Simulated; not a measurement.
**Relaxing sodium (dhcp)**

Level of theory: DFT, PBEsol, plane waves (420 eV) with PAW, scalar-relativistic. (PAW data from PBE, frozen cores regenerated.)

k-point mesh 10×10×3, Fermi-Dirac smearing 0.1 eV, no spin polarisation. Cell and atoms relax.

Starting structure:

```yaml
crystal:
  lattice:
    - [3.76404, 0.00000, 0.00000]
    - [-1.88202, 3.25976, 0.00000]
    - [0.00000, 0.00000, 12.29336]
  atoms:
    - { symbol: Na, position: [0.00000, 0.00000, 0.00000] }
    - { symbol: Na, position: [0.00000, 0.00000, 0.50000] }
    - { symbol: Na, position: [0.33333, 0.66667, 0.25000] }
    - { symbol: Na, position: [0.66667, 0.33333, 0.75000] }
```

The pressure at the start is -0.3 GPa. By how much does the volume change?

From 37.71 to 36.35 Å³ per atom, -3.6 %. The final cell has a = 3.725 Å, c = 12.100 Å (c/a = 3.248).

How much energy does the relaxation gain?

1.1 meV per atom.

Path of the relaxation (the plane waves are chosen anew near the end, which can shift the energy a little):

```json
{"step": "0", "E − E(final) (meV/atom)": "1.09", "V (Å³/atom)": "37.709", "P (GPa)": "-0.26", "max force (eV/Å)": "0.000"}
{"step": "1", "E − E(final) (meV/atom)": "0.69", "V (Å³/atom)": "37.434", "P (GPa)": "-0.20", "max force (eV/Å)": "0.000"}
{"step": "2", "E − E(final) (meV/atom)": "-0.01", "V (Å³/atom)": "36.352", "P (GPa)": "0.01", "max force (eV/Å)": "0.000"}
{"step": "3", "E − E(final) (meV/atom)": "0.00", "V (Å³/atom)": "36.352", "P (GPa)": "0.01", "max force (eV/Å)": "0.000"}
```

Cost: the PBEsol relaxation behind this (4 atoms in its input) needed 7.5 s of wall time on 2 threads (processor not recorded). The program was a development build.
